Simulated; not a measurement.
**Is this LiSi4 structure stable?**

It was reached by relaxing an invented guess, and it needn't be the stable form of this composition.

Computed with DFT PBE, scalar-relativistic, plane waves, PAW. Cutoff 420 eV, Γ-centred 8×8×10 mesh (5-atom cell), Gaussian smearing of 0.10 eV, no spin polarisation.

Space group C2/m (No. 12). a = 8.149 Å, b = 6.186 Å, c = 3.781 Å, α = 90.00°, β = 111.97°, γ = 90.00°
```tsv
atom	site	symmetry	x	y	z
Li	2c	2/m	0.0000	0.0000	0.5000
Si	8j	1	0.6669	0.8076	0.1819
```

Formation energies are uncorrected and refer to the elements' standard structures at the same level.

Q: These tests were run: energy against the elements; random kick, then relaxation without symmetry; phonons on a 2×2×2 q mesh. What do they show?

A:

| test | result |
| --- | --- |
| energy against the elements | +0.03 eV/atom |
| random kick, then relaxation without symmetry | returns |
| phonons on a 2×2×2 q mesh | no imaginary mode on the mesh |

It fails none of these tests outright. Other phases of the system weren't compared here, so this isn't yet thermodynamic stability. Undecided within the accuracy: energy against the elements.

The k mesh leaves some 4 meV/atom of noise in the energy of each metallic cell. The cell is a metal run without spin; a magnetic state may lie lower. The kick test ran on a coarse mesh. The run for the phonons used an 8×8×10 k mesh and Fermi–Dirac smearing of 0.15 eV.

Wall-clock times, where recorded: PBE single point (5 atoms), 7.1 s; PBE cell relaxation (2 runs, 5 atoms), 55 s to 5.7 min each; PBE phonon run, 18 min. They ran on one thread of Arm Neoverse V2. Launch command: `dft run input.yaml --threads 1 --pin off --max-ram 2560MiB --backend cpu --events-out ev --progress --plain --runs-dir out`. This isn't a like-for-like benchmark. The hosts were shared, so the times are rough. The program was a development build.
